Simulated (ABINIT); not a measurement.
# AlO (Pm-3m) in ABINIT: reference runs

Reference runs on AlO: the cell as given and a disturbed copy.

Everything below comes from runs of ABINIT 10.8.3 (patched build). Logs are shortened: lines on timing, memory, paths and dates and some standing lists are left out, and cuts for length are marked. The log counts tension as positive stress, the text compression.

## Step 1: The crystal as given

Symmetry: Pm-3m, No. 221, cubic system. Conventional cell: a = 2.769 Å, b = 2.769 Å, c = 2.769 Å, α = 90.00°, β = 90.00°, γ = 90.00°. Al (site symmetry m-3m) has 8 O at 2.40 Å as nearest neighbours. O (site symmetry m-3m) is surrounded by 8 Al at 2.40 Å.

The cell was built by a generator and needn't be a form met in nature.

## Step 2: Single point, PBE

Contents of run.abi:

```
# Pseudopotentials
pp_dirpath "./"
pseudos "Al.GGA_PBE-JTH.xml, O.GGA_PBE-JTH.xml"

# Structure
structure "poscar:POSCAR"
natom 2

# Plane-wave basis
ecut 23.0
pawecutdg 45.0
pawxcdev 0

# k points
kptopt 1
ngkpt 10 10 10
nshiftk 1
shiftk 0.0 0.0 0.0

# Exchange and correlation
ixc 11

# Bands and occupations
nband 9
occopt 3
tsmear 0.05 eV

# SCF cycle
nstep 100
tolvrs 1.0e-9

# Output
iomode 3
prtwf 0
prtden 0
prteig 0
prtebands 0
enunit 2
```

Contents of POSCAR:

```
AlO
1.0
    2.7691900000      0.0000000000      0.0000000000
    0.0000000000      2.7691900000      0.0000000000
    0.0000000000      0.0000000000      2.7691900000
Al O
1 1
Direct
    0.5000000000      0.5000000000      0.5000000000  Al
    0.0000000000      0.0000000000      0.0000000000  O
```

Potentials or basis: JTH PAW PBE v2.0.

The run is started by

```
$ abinit run.abi > log 2>&1
```

run.abo:

```text
.Version 10.8.3 of ABINIT
 Symmetries : space group Pm -3 m (#221); Bravais cP (primitive cubic)
================================================================================
 Values of the parameters that define the memory need of the present run
     intxc =       0    ionmov =       0      iscf =      17    lmnmax =       8
     lnmax =       4     mgfft =      24  mpssoang =       2    mqgrid =    3001
     natom =       2  nloc_mem =       2    nspden =       1   nspinor =       1
    nsppol =       1      nsym =      48    n1xccc =       1    ntypat =       2
    occopt =       3   xclevel =       2
       mpw =         772          nfft =       13824          nkpt =          56
 PAW method is used; the additional fine FFT grid is defined by:
   mgfftf=        32    nfftf =     32768
================================================================================
================================================================================

--------------------------------------------------------------------------------
------------- Echo of variables that govern the present computation ------------
--------------------------------------------------------------------------------
 -outvars: echo values of preprocessed input variables --------
            acell      1.0000000000E+00  1.0000000000E+00  1.0000000000E+00 Bohr
              amu      2.69815390E+01  1.59994000E+01
             ecut      2.30000000E+01 Hartree
           enunit           2
                       outvar_i_n : Printing only first  50 k-points.
              ixc          11
                       outvar_i_n : Printing only first  50 k-points.
         kptrlatt       10    0    0      0   10    0      0    0   10
          kptrlen      5.23301069E+01
            natom           2
            nband           9
            ngfft          24      24      24
          ngfftdg          32      32      32
             nkpt          56
            nstep         100
             nsym          48
           ntypat           2
                       prtocc : prtvol=0, do not print more k-points.
           occopt           3
        pawecutdg      4.50000000E+01 Hartree
         pawxcdev           0
           prtden           0
        prtebands           0
           prteig           0
            prtwf           0
            rprim      5.2330106906E+00  0.0000000000E+00  0.0000000000E+00
                       0.0000000000E+00  5.2330106906E+00  0.0000000000E+00
                       0.0000000000E+00  0.0000000000E+00  5.2330106906E+00
          spgroup         221
           tolvrs      1.00000000E-09
           tsmear      1.83746611E-03 Hartree
            typat      1  2
           useylm           1
                       outvars : Printing only first  50 k-points.
           xangst      1.3845950000E+00  1.3845950000E+00  1.3845950000E+00
                       0.0000000000E+00  0.0000000000E+00  0.0000000000E+00
            xcart      2.6165053453E+00  2.6165053453E+00  2.6165053453E+00
                       0.0000000000E+00  0.0000000000E+00  0.0000000000E+00
             xred      5.0000000000E-01  5.0000000000E-01  5.0000000000E-01
[... 140 lines left out ...]
    2     -0.00000000000000    -0.00000000000000    -0.00000000000000
 frms,max,avg= 0.0000000E+00 0.0000000E+00   0.000E+00  0.000E+00  0.000E+00 h/b

 cartesian forces (eV/Angstrom) at end:
    1     -0.00000000000000    -0.00000000000000    -0.00000000000000
    2     -0.00000000000000    -0.00000000000000    -0.00000000000000
 frms,max,avg= 0.0000000E+00 0.0000000E+00   0.000E+00  0.000E+00  0.000E+00 e/A
 length scales=  1.000000000000  1.000000000000  1.000000000000 bohr
              =  0.529177210544  0.529177210544  0.529177210544 angstroms
 Fermi (or HOMO) energy (hartree) =   0.36991   Average Vxc (hartree)=  -0.40325
 Eigenvalues (hartree) for nkpt=  56  k points:
 kpt#   1, nband=  9, wtk=  0.00100, kpt=  0.0000  0.0000  0.0000 (reduced coord)
  -0.40739    0.18831    0.20872    0.20872    0.20872    0.57893    0.57893    0.77790
   0.77790
      occupation numbers for kpt#   1
   2.00000    2.00000    2.00000    2.00000    2.00000    0.00000    0.00000    0.00000
   0.00000
 prteigrs : prtvol=0 or 1, do not print more k-points.

 Fermi (or HOMO) energy (eV) =  10.06574   Average Vxc (eV)= -10.97286
 Eigenvalues (   eV  ) for nkpt=  56  k points:
 kpt#   1, nband=  9, wtk=  0.00100, kpt=  0.0000  0.0000  0.0000 (reduced coord)
 -11.08557    5.12416    5.67943    5.67943    5.67943   15.75339   15.75339   21.16782
  21.16782
 prteigrs : prtvol=0 or 1, do not print more k-points.

--- !EnergyTerms
iteration_state     : {dtset: 1, }
comment             : Components of total free energy in Hartree
kinetic             :  8.37392523456799E+00
hartree             :  4.94260606292764E+00
xc                  : -4.03358676609326E+00
Ewald energy        : -1.49577452401123E+01
psp_core            :  5.90218088004735E-02
local_psp           : -1.44140159766693E+01
PAW spherical_terms :  1.80476242092932E+00
internal            : -1.82250324556495E+01
'-kT*entropy'       : -3.74943635856245E-04
total_energy        : -1.82254073992854E+01
total_energy_eV     : -4.95938600232314E+02
...

--- !EnergyTermsDC
iteration_state     : {dtset: 1, }
comment             : '"Double-counting" decomposition of free energy'
band_energy         :  4.48007534647568E-01
Ewald energy        : -1.49577452401123E+01
psp_core            :  5.90218088004735E-02
xc_dc               : -4.02064626226849E+00
PAW spherical_terms :  2.46334151693596E-01
internal            : -1.82250280072392E+01
'-kT*entropy'       : -3.74943635856245E-04
total_energy_dc     : -1.82254029508751E+01
total_energy_dc_eV  : -4.95938479184903E+02
...

--- !EnergyTermsWithPAWCore
iteration_state     : {dtset: 1, }
comment             : 'Components of total free energy, including PAW core contributions'
Total energy        : -3.18054674210445E+02
Total energy DC     : -3.18054669762035E+02
Total energy (eV)   : -8.65470858728007E+03
Total energy DC (eV): -8.65470846623266E+03
...

 Cartesian components of stress tensor (hartree/bohr^3)
  sigma(1 1)=  1.32389788E-05  sigma(3 2)=  0.00000000E+00
  sigma(2 2)=  1.32389788E-05  sigma(3 1)=  0.00000000E+00
  sigma(3 3)=  1.32389788E-05  sigma(2 1)=  0.00000000E+00

-Cartesian components of stress tensor (GPa)         [Pressure= -3.8950E-01 GPa]
- sigma(1 1)=  3.89504203E-01  sigma(3 2)=  0.00000000E+00
- sigma(2 2)=  3.89504203E-01  sigma(3 1)=  0.00000000E+00
- sigma(3 3)=  3.89504203E-01  sigma(2 1)=  0.00000000E+00

== END DATASET(S) ==============================================================
================================================================================

 -outvars: echo values of variables after computation  --------
            acell      1.0000000000E+00  1.0000000000E+00  1.0000000000E+00 Bohr
           etotal     -1.8225402951E+01
            fcart     -0.0000000000E+00 -0.0000000000E+00 -0.0000000000E+00
                      -0.0000000000E+00 -0.0000000000E+00 -0.0000000000E+00
            rprim      5.2330106906E+00  0.0000000000E+00  0.0000000000E+00
                       0.0000000000E+00  5.2330106906E+00  0.0000000000E+00
                       0.0000000000E+00  0.0000000000E+00  5.2330106906E+00
           strten      1.3238978780E-05  1.3238978780E-05  1.3238978780E-05
                       0.0000000000E+00  0.0000000000E+00  0.0000000000E+00
           xangst      1.3845950000E+00  1.3845950000E+00  1.3845950000E+00
                       0.0000000000E+00  0.0000000000E+00  0.0000000000E+00
             xred      5.0000000000E-01  5.0000000000E-01  5.0000000000E-01
                       0.0000000000E+00  0.0000000000E+00  0.0000000000E+00
 Calculation completed.
```

Run time: 12 s. Hardware: 1 thread of Arm Neoverse V1, shared host; peak memory 0.09 GiB.

What came out:

* Free energy: -495.9385 eV
* Pressure: -0.4 GPa
* Band gap on the k mesh: none (metal or under the smearing width)
* Valence electrons inside the program's atomic spheres: Al 0.70; O 4.47

Levels at points of the mesh, in eV from the Fermi level:
```
           k point  band 3  band 4  band 5  band 6  band 7  band 8
(0.00, 0.00, 0.00)   -4.39   -4.39   -4.39    5.69    5.69   11.10
(0.50, 0.00, 0.00)   -3.83   -3.83    0.16    2.19    8.71    9.71
(0.50, 0.50, 0.00)   -7.93   -3.34   -2.40    5.01    5.01    8.07
(0.50, 0.50, 0.50)   -6.39   -6.39    0.68    0.68    0.68    4.47
```

Caveat: an odd number of electrons without spin polarisation forces a metal; a magnetic or distorted state may lie lower.

## Step 3: Single point, PBE (atoms moved at random, drawn with an rms of 0.05 Å)

Edit run.abi of step 2 so:

```diff
@@ -5,4 +5,17 @@
 # Structure
-structure "poscar:POSCAR"
+acell 3*1.0
+rprim
+     5.2330106871     0.0000000000     0.0000000000
+     0.0000000000     5.2330106871     0.0000000000
+     0.0000000000     0.0000000000     5.2330106871
+ntypat 2
+znucl 13 8
 natom 2
+typat 1 2
+xred
+     0.4877270000     0.4933840000     0.4958820000
+     0.0003100000     0.0028710000    -0.0173630000
+chkprim 0
+chksymtnons 0
+tolsym 1.0e-6
 
@@ -25,3 +38,3 @@
 occopt 3
-tsmear 0.05 eV
+tsmear 0.00183747
 
@@ -37,2 +50,2 @@
 prtebands 0
-enunit 2
+enunit 1
```

Potentials or basis: JTH PAW PBE v2.0.

The run is started by

```
$ abinit run.abi > log 2>&1
```

It took 73 s on 1 thread of Arm Neoverse V1, shared host; peak memory 0.17 GiB.

The run converged. Its results:

| Property | Result |
| --- | --- |
| Free energy | -495.9479 eV |
| Pressure | -0.4 GPa |
| Largest force | 0.329 eV/Å |
| Band gap on the k mesh | none (metal or under the smearing width) |
| Valence electrons inside the program's atomic spheres | Al 0.70; O 4.47 |

Forces on the atoms (eV/Å):
```
Al  -0.201 -0.151  0.212
O    0.201  0.151 -0.212
```

Levels at points of the mesh, in eV from the Fermi level:
| k point | band 1 | band 2 | band 3 | band 4 | band 5 | band 6 | band 7 | band 8 | band 9 |
| --- | --- | --- | --- | --- | --- | --- | --- | --- | --- |
| (0.00, 0.00, 0.00) | -21.15 | -4.94 | -4.39 | -4.39 | -4.39 | 5.69 | 5.70 | 11.10 | 11.11 |
| (0.50, 0.00, 0.00) | -20.11 | -10.19 | -3.83 | -3.83 | 0.17 | 2.19 | 8.71 | 9.72 | 9.74 |
| (0.00, 0.50, 0.00) | -20.11 | -10.19 | -3.83 | -3.83 | 0.17 | 2.19 | 8.71 | 9.72 | 9.74 |
| (0.50, 0.50, 0.00) | -19.37 | -7.94 | -7.93 | -3.34 | -2.40 | 5.01 | 5.02 | 8.08 | 13.49 |
| (0.00, 0.00, 0.50) | -20.11 | -10.19 | -3.83 | -3.83 | 0.17 | 2.19 | 8.71 | 9.72 | 9.74 |
| (0.50, 0.00, 0.50) | -19.37 | -7.93 | -7.93 | -3.34 | -2.40 | 5.01 | 5.03 | 8.08 | 13.48 |
| (0.00, 0.50, 0.50) | -19.37 | -7.94 | -7.93 | -3.34 | -2.40 | 5.01 | 5.02 | 8.08 | 13.50 |
| (0.50, 0.50, 0.50) | -18.76 | -6.40 | -6.39 | -6.39 | 0.68 | 0.69 | 0.70 | 4.47 | 12.73 |

Caveat: an odd number of electrons without spin polarisation forces a metal; a magnetic or distorted state may lie lower.
